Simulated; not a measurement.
The calculation used an electronic-structure code, DFT PBE, scalar-relativistic, plane waves, PAW. All cells share a 420 eV cutoff and Γ-centred k meshes spaced at most about 0.3 Å⁻¹ (about 0.25 or finer for metals, 2π included). No spin polarisation.

These are static total energies at zero pressure.

Question: Order these relaxed structures of SnTeS₄ by energy, lowest first, with the energy over the lowest of them.
A.

```
Sn Te S
1.0
     3.90443    0.00000    0.00000
     0.00000    3.90443    0.00000
     0.00000    0.00000    8.90473
Sn Te S
1 1 4
Direct
  0.00000 0.00000 0.30604
  0.50000 0.50000 0.68789
  0.50000 0.50000 0.34986
  0.00000 0.00000 0.66690
  0.50000 0.50000 0.97961
  0.00000 0.00000 0.00970
```

B.

```
Sn Te S
1.0
     3.76274    0.00000    0.00000
    -1.88137    3.25862    0.00000
     0.00000    0.00000   13.77825
Sn Te S
1 1 4
Direct
  0.00000 0.00000 0.50000
  0.00000 0.00000 0.00000
  0.66667 0.33333 0.88577
  0.66667 0.33333 0.39420
  0.33333 0.66667 0.60580
  0.33333 0.66667 0.11424
```

Answer: B (0 meV/atom), A (277 meV/atom). Forms: B P-3m1; A P4mm. Counting S atoms around Sn and Te (those within 1.25 times the shortest such distance or 1.15 times the sum of covalent radii; a plus sign parts nearer from farther groups): B has Sn 6, Te 6; A has Sn 5+1, Te 6. Both come from invented guesses.

No dispersion correction is applied, so the spacing and binding between layers, chains or molecules are poorly described (P-3m1), and this can change margins and order among such cells. These runs have no spin–orbit coupling, which can matter for Te. Cells relaxed within their symmetry can be saddle points. Some structure types and database cells were kept out of the candidates from the start, so a known form may be missing.
